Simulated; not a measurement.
Below is a relaxed structure of Al3Cu2. The cell was found from a structure generator's guess, not taken from experiment.

The calculation used DFT PBE, scalar-relativistic, plane waves, PAW. Cutoff 420 eV, Γ-centred mesh, Gaussian smearing, no spin polarisation.

```cif
data_structure
_symmetry_space_group_name_H-M 'P 1'
_symmetry_Int_Tables_number 1
_cell_length_a 2.8199
_cell_length_b 2.8199
_cell_length_c 9.3025
_cell_angle_alpha 90.000
_cell_angle_beta 90.000
_cell_angle_gamma 90.000
_cell_volume 73.97
loop_
_atom_site_label
_atom_site_type_symbol
_atom_site_fract_x
_atom_site_fract_y
_atom_site_fract_z
_atom_site_occupancy
Al1 Al 0.00000 0.00000 0.64054 1
Al2 Al 0.00000 0.00000 0.35946 1
Al3 Al 0.00000 0.00000 0.00000 1
Cu1 Cu 0.50000 0.50000 0.81586 1
Cu2 Cu 0.50000 0.50000 0.18414 1
```

Energies over the elements count from the elements' standard structures at the same level, with no fitted energy shifts.

(1) Find its symmetry and describe it.

(2) What is its formation energy per atom?

(3) Is it a metal?

## Answers

(1) P4/mmm (No. 123). Conventional cell: a = 2.820 Å, c = 9.303 Å. Al on a site of symmetry 4mm has 4 Cu at 2.58 Å, 1 Al at 2.61 Å, 4 Al at 2.82 Å and 1 Al at 3.34 Å; Al on a site of symmetry 4/mmm is surrounded by 8 Cu at 2.63 Å, 4 Al at 2.82 Å and 2 Al at 3.34 Å; Cu is surrounded by 8 Al at 2.58–2.63 Å and 4 Cu at 2.82 Å.

(2) −0.12 eV/atom.

(3) Yes, bands cross the Fermi level on the 12×12×4 mesh.

The last run used a 12×12×4 mesh (in the run's order of axes) for its 5-atom cell and Gaussian smearing of 0.10 eV. Symmetry constrained the relaxation, so the result can be a saddle point. Another cell of the same search, in P-3m1, lies 37 meV/atom lower, so this cell isn't the stable form at this level.

Timing: 3 of the runs behind this (PBE cell relaxation; inputs of 5 atoms) took 30 to 69 s of wall time each, on one thread of AMD EPYC 7R43 (Zen 3). Launch command: `dft run input.yaml --threads 1 --pin off --max-ram 2560MiB --backend cpu --events-out ev --progress --plain --runs-dir out`. The hosts were shared with other jobs. The program was a development build.
